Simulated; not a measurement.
Crystal: In, fcc type, 1 atom in the cell.

Theory: r²SCAN, all-electron LAPW, point nucleus in a development build.

k-mesh 12×12×12 Γ-centred; Fermi–Dirac smearing of 0.1 eV; no spin polarisation; no spin–orbit coupling.

The fit to the energies gives V₀ = 26.222 Å³/atom (a₀ = 4.716 Å), B₀ = 42.3 GPa, B₀′ = 5.27.

What pressure does the program print at V = 27.760 Å³/atom, and how far above the lowest computed point (V = 26.111 Å³/atom) does the energy lie?

-2.07 GPa and 10.50 meV/atom. All points:

| V (Å³/atom) | a (Å) | E − E(min) (meV/atom) | P (GPa) |
| --- | --- | --- | --- |
| 25.286 | 4.6592 | 4.69 | 1.69 |
| 26.111 | 4.7093 | 0.00 | 0.18 |
| 26.935 | 4.7584 | 2.35 | -1.06 |
| 27.760 | 4.8065 | 10.50 | -2.07 |
| 28.584 | 4.8536 | 23.38 | -2.91 |

This cubic structure is a model: it isn't the usual form of the substance at ambient conditions, and such phases are metastable or hypothetical. The k-mesh is modest, so these values aren't fully converged in k.
